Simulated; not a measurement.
**Mn: one input, then a changed one**

The structure comes from a relaxation in the same program, started in the sc type, and has space group Pm-3m. Whether it is a known phase or the ground state wasn't checked.

First run: DFT, PBE, all-electron LAPW, scalar-relativistic.

Command: `dft run input.yaml --threads 1 --pin off --max-ram 3072MiB --backend cpu --events-out ev --progress --plain --runs-dir out` The run took about 28 s on 1 thread of a shared machine.

```yaml
crystal:
  lattice:
    - [2.2876826683, 0.0, 0.0]
    - [0.0, 2.2876826683, 0.0]
    - [0.0, 0.0, 2.2876826683]
  atoms:
    - { symbol: Mn, position: [0.0, 0.0, 0.0], spin: 4.0 }
magnetization:
  spin_polarized: true
kpoints:
  mp_grid: { grid: [14, 14, 14] }
  band_path:
    path:
      - [0.0, 0.0, 0.0]
      - [0.0, 0.5, 0.0]
      - [0.5, 0.5, 0.0]
      - [0.0, 0.0, 0.0]
      - [0.5, 0.5, 0.5]
      - [0.0, 0.5, 0.0]
      - [0.5, 0.5, 0.5]
      - [0.5, 0.5, 0.0]
    npoints: 14
scf:
  occupations: { method: fermi_dirac, width: 0.05 }
hamiltonian:
  xc: pbe
  pseudopotentials: { kind: all_electron, lapw: { basis_error: 0.001 } }
output:
  forces: true
  stress: true
  eigenvalues: true
  fatbands: true
  populations: true
  dos: { projected: true, de: 0.2, e_range: [-14, 8] }
```

Result: converged; pressure 0.11 GPa; moment 0.48 μB; 11 SCF iterations.

The input is then changed:

```diff
@@ -22,5 +22,5 @@
     npoints: 14
 scf:
-  occupations: { method: fermi_dirac, width: 0.05 }
+  occupations: { method: cold, width: 0.2 }
 hamiltonian:
   xc: pbe
@@ -30,6 +30,4 @@
   stress: true
   eigenvalues: true
-  fatbands: true
   populations: true
-  dos: { projected: true, de: 0.2, e_range: [-14, 8] }
```

Q: Predict the outcome of the changed run.

A: It converged; energy at zero smearing +0.4 meV/atom from the first run; pressure -0.17 GPa; moment 0.45 μB; 14 SCF iterations.

The results part of its log:

```
SCF 1 converged in 14 iterations: F = -31527.193943 eV  dr2 = 8.66e-15
NSCF: frozen V_eff on 99 k-points
this state was not tested for a lower state beside it, because cold or Methfessel-Paxton smearing, or corrected tetrahedra, fill the levels in a way that the test cannot read (fill_not_monotonic; see scf.lower_state_search)
SCF converged after 14 iterations
Magnetization: 0.4482 μB (7.7241 up, 7.2759 down)
Absolute magnetization: 0.4631 μB (∫|ρ↑−ρ↓|)
Spin contamination: 0.0045 ħ² per cell (⟨S²⟩ above its minimum at these occupations)
Per-site moments (μB) at R_I (Å): [(0.44801592223846143, 1.143841317105434)]
Free energy (F): -31527.193943 eV
Harris-Foulkes:  -31527.193943 eV  (|F-HF|=2.91e-11)
Internal energy: -31527.197636 eV  (E = F + TS)
E sigma→0 (E₀):  -31527.195174 eV
Entropy (-TS):   0.003693 eV (3.693 meV/atom)
Fermi energy:    18.487400 eV
--- Per-component energies (eV) ---
  E_band       = -185.884398
  E_kinetic    = 31927.236719
  E_xc         = -1423.177770
  E_electrostatic = -62031.256585  (all electrons and nuclei)
  E_smearing   = 0.003693  (= −TS)
  E_closure    = 0.000000  (closes the sum)
  E_atoms      = -31518.736320  (free atoms, spherical and without spin; not in F)
  Σ components = -31527.193943   (vs F -31527.193943, Δ=0.00e0)
  Basis errors (estimates in eV, not in F): energy 3.3e-4 per atom: plane waves 3.0e-4 (1.7e-4 summed), levels above the bands 0.0e0, relativity 1.7e-8, radial functions 2.4e-5, core shells 2.2e-7; eigenvalues (radial functions only) 3.0e-6; not estimated: angular momenta, meshes, grids; target (lapw.basis_error) 1.0e-3; muffin-tin radii Mn 1.144 Å
--- Forces (eV/Å), atoms counted from 1 ---
  atom   1  Mn     0.00000000     0.00000000     0.00000000
  max |Σ_I F_I| component: 4.67e-33 eV/Å
--- Stress (GPa, compression-positive) ---
       -0.171028      -0.000000       0.000000
       -0.000000      -0.171028       0.000000
        0.000000       0.000000      -0.171028
  P = ⅓ Tr σ = -0.1710 GPa (-1.710 kbar)
--- Band table (eV; the first three rows and the last of 240) ---
  k-point 0 ↑: bands = ["-61.1660", "-29.4256", "-29.4256", "-29.4256", "10.4607", "14.7489", "14.7489", "19.8471", "19.8471", "19.8471", "38.6346", "38.6346", "38.6346", "43.1037"]
  k-point 1 ↑: bands = ["-61.1596", "-29.4693", "-29.4219", "-29.4219", "10.6269", "14.7820", "14.8595", "19.7467", "19.7467", "19.8549", "37.0075", "38.8763", "38.8763", "43.0126"]
  k-point 2 ↑: bands = ["-61.1415", "-29.5908", "-29.4115", "-29.4115", "11.1068", "14.8758", "15.1791", "19.4736", "19.4736", "19.8769", "34.2472", "39.5747", "39.5747", "42.7446"]
  k-point 119 ↓: bands = ["-60.2694", "-29.5547", "-29.5547", "-29.5547", "15.3722", "15.3722", "15.3722", "21.6097", "21.6097", "30.3916", "32.5079", "32.5079", "32.5079", "37.1080"]
--- Löwdin populations: 1 site ---
  site symbol       q [e]    m [muB]
     0     Mn     24.8484     0.4599
  spilling = 0.006063 (of n_electrons = 25.000000)
```
